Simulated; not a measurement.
Two states of Eu₂Sn₃B

```
CELL_PARAMETERS angstrom
-2.28616 3.94084 3.94586
4.64038 -0.07614 0.11741
2.16120 3.81822 -3.89945
ATOMIC_POSITIONS crystal
Eu 0.30405 0.06613 0.17805
Eu 0.69381 0.95475 0.80235
Sn 0.09812 0.67604 0.75919
B 0.74940 0.66139 0.41464
Sn 0.89138 0.33267 0.21840
Sn 0.27449 0.36062 0.60862
```

Level: r2SCAN; 500 eV; 3×5×3 Γ-centred mesh; fermi-dirac occupations (width 0.1 eV); the program, fixed geometry.

State A: Eu1 up, Eu2 up (collinear spin). State B: Eu1 up, Eu2 down (collinear spin).

Problem. Which state is lower, and how do they differ?

Solution. State A is lower by 17.6 meV an atom at zero smearing; in free energy at this smearing B lies +16.0 meV an atom from A.

| state | free energy (meV/atom) | largest moment in a small sphere (μB) | net moment (μB/cell) | gap on mesh (eV) | pressure (GPa) | largest force (eV/Å) |
| --- | --- | --- | --- | --- | --- | --- |
| A | 0.0 | 6.89 | 14.70 | metal | 5.4 | 3.40 |
| B | 16.0 | 6.82 | 0.04 | metal | 5.6 | 3.39 |

Origin: a cell with a point defect, so it need not be a known compound. Caveats: the k mesh is coarse if the cell is a metal; atoms or cell far from equilibrium; f shells without a U or exact exchange are poorly placed.

Of two timed runs behind this (inputs of 6 atoms), the shorter took 3.2 min of wall time and the longer 3.4 min, on one thread (processor not recorded). The program was a development build.
